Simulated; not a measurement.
# ScTe (NiAs type): other levels of theory at one geometry

An exercise on one series of results from a longer session: the logs are not shown, and one member is left open.

Method: DFT at several levels, plane waves, PAW.

1 further run of the same task is left out (it didn't finish).

## Starting point

It takes space group P6_3/mmc (No. 194, hexagonal). Conventional cell: a = 4.157 Å, b = 4.157 Å, c = 6.896 Å, α = 90.00°, β = 90.00°, γ = 120.00°. Sc (site symmetry -3m) has 6 Te at 2.95 Å as nearest neighbours. Te (site symmetry -6m2) has 6 Sc at 2.95 Å as nearest neighbours.

Coordinates:

```
Sc Te
1.0
     4.15652    0.00000    0.00000
    -2.07826    3.59965    0.00000
     0.00000    0.00000    6.89638
Sc Te
2 2
Direct
  0.00000 0.00000 0.00000
  0.00000 0.00000 0.50000
  0.33333 0.66667 0.25000
  0.66667 0.33333 0.75000
```

An earlier run at PBE left this cell at 25.796 Å³/atom and 0.00 GPa (10×10×6 mesh), no gap.

Levels to run: PBE+SOC; r²SCAN; PBEsol; LDA. Hardware: 2 threads of Arm Neoverse V2, shared host.

The first run:

Contents of input.yaml:

```yaml
crystal:
  lattice:
    - [4.1565198549, 1.0e-10, 0.0]
    - [-2.0782599275, 3.5996517857, 0.0]
    - [0.0, 0.0, 6.8963796558]
  atoms:
    - { symbol: Sc, position: [0.0, 0.0, 0.0] }
    - { symbol: Sc, position: [0.0, 0.0, 0.5] }
    - { symbol: Te, position: [0.3333333333, 0.6666666667, 0.25] }
    - { symbol: Te, position: [0.6666666667, 0.3333333333, 0.75] }
basis:
  ecutwfc: 420
  ecutrho_ratio: 4
kpoints:
  mp_grid: { grid: [10, 10, 6] }
hamiltonian:
  xc: pbe
scf:
  occupations: { method: gaussian, width: 0.05 }
output:
  forces: true
  stress: true
  eigenvalues: true
  populations: true
  dos: { projected: true, de: 0.02 }
  write_density: true
  write_potential: true
  elf: true
  volumetric_format: npy
magnetization:
  noncollinear: true
  spin_orbit: true
```

Launch:

```bash
dft run input.yaml --threads 2 --pin off --max-ram 2662MiB --backend cpu --events-out ev --progress --plain --runs-dir out
```

Steps of the session up to this table: PBE+SOC; r²SCAN; PBEsol; LDA.

One of the session's tables, all rows but one given; the rest of the session is left out.

```
  level  pressure (GPa)
    PBE             0.0
    LDA            -4.9
 PBEsol            -2.9
PBE+SOC             0.0
 r²SCAN               ?
```

**Question.** Estimate the row for r²SCAN.

As computed: pressure (GPa): -0.3. In the column «pressure (GPa)» it lies between PBEsol (-2.9) and PBE (0.0).

The pressure runs from -4.9 GPa (LDA) to 0.0 GPa (PBE+SOC); a negative pressure means that level wants a smaller cell, a positive one a larger cell. Total energies of different levels have different zeros and can't be compared.

Wall time of the runs with 4 atoms in the input: LDA single point, 5.5 s; PBEsol single point, 5.6 s; r2SCAN single point, 15 s; PBE single point, 33 s; PBE single point with spin-orbit coupling, 48 s. They ran on 2 threads of Arm Neoverse V2. The times give a sense of scale, and aren't a controlled comparison. The machines were shared with other jobs. The program was a development build.
